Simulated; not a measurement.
# Al4Pt: competing structures

Level of theory: DFT PBE, scalar-relativistic, plane waves, PAW. Settings: cutoff 420 eV, Γ-centred meshes spaced at most about 0.3 Å⁻¹, and about 0.25 Å⁻¹ or finer for metals (2π included), Gaussian smearing. No spin polarisation.

Energies over the elements count from the elements' standard structures at the same level, with no fitted energy shifts.

Temperature and zero-point effects are left out. Larger cells and other orderings weren't all tried, so the list isn't exhaustive. Spin–orbit coupling, which can matter for Pt, is left out.

Invented guesses were relaxed alike, and ends that match in structure were merged. ΔE counts from the first row. Coordination counts all near atoms (those within 1.25 times the shortest distance at each site; a plus sign parts nearer from farther groups; a slash parts the counts of unlike sites). The ends were matched against large subsets of the Crystallography Open Database and the Materials Project, so a missing match doesn't prove that a structure is unreported.

| # | reached from | type and space group | atoms | Å³/atom | coordination | ΔE (meV/atom) | gap on mesh (eV) | in databases |
| --- | --- | --- | --- | --- | --- | --- | --- | --- |
| 1 | random cell | P-6m2 (No. 187) | 5 | 17.4 | Al 8/3+6/11, Pt 11 | 0 | 0.00 | no match |
| 2 | Co4H type (P-3m1) | P-3m1 (No. 164) | 5 | 16.2 | Al 12, Pt 6+6 | 13 | 0.00 | no match |
| 3 | Hg4Pt type (Im-3m) | Im-3m (No. 229) | 5 | 19.6 | Al 2+6, Pt 8 | 98 | 0.00 | no match |
| 4 | Fe4N type (Pm-3m) | Pm-3m (No. 221) | 5 | 21.9 | Al 2/12+8, Pt 6 | 268 | 0.00 | no match |
| 5 | random cell | F-43m (No. 216) | 5 | 18.9 | Al 6+3, Pt 12 | 421 | 0.00 | no match |
| 6 | SO4 type (F-43m) | F-43m (No. 216) | 5 | 39.6 | Al 1+3, Pt 4 | 700 | 0.00 | no match |

The lowest: Space group P-6m2 (No. 187), hexagonal, a = 4.295 Å, c = 5.455 Å. Around Al on a site of symmetry 3m lie 1 Al at 2.58 Å, 7 Al at 2.79–2.88 Å and 3 Pt at 2.87 Å; Al on a site of symmetry -6m2 is surrounded by 2 Pt at 2.73 Å and 6 Al at 2.79 Å; Al on a second site of symmetry -6m2 has 3 Pt at 2.48 Å and 6 Al at 2.87 Å; Pt is surrounded by 3 Al at 2.48 Å and 8 Al at 2.73–2.87 Å. Its energy over the elements is −0.30 eV/atom. A negative formation energy is needed for stability but isn't enough: competing phases decide. An observed structure of this formula, if there is one, may be missing.

```xyz
5
Lattice="4.2954 0.0000 0.0000 -2.1477 3.7200 0.0000 0.0000 0.0000 5.4552" Properties=species:S:1:pos:R:3 pbc="T T T"
Al    0.0000    2.4800    1.2879
Al    0.0000    2.4800    4.1673
Al    2.1477    1.2400    0.0000
Al    0.0000    0.0000    2.7276
Pt    2.1477    1.2400    2.7276
```

The second: Space group P-3m1 (No. 164), trigonal, a = 2.909 Å, c = 11.018 Å. Al on its first site is surrounded by 3 Pt at 2.64 Å and 9 Al at 2.85–2.91 Å; around Al on its second site lie 12 Al at 2.85–2.91 Å; around Pt lie 6 Al at 2.64 Å and 6 Pt at 2.91 Å. Counting all near atoms, the first has Al 8/3+6/11, Pt 11 and the second has Al 12, Pt 6+6. Cells relaxed within their symmetry can be saddle points. Some structure types and database cells were kept out of the candidates from the start, so a known form may be missing.
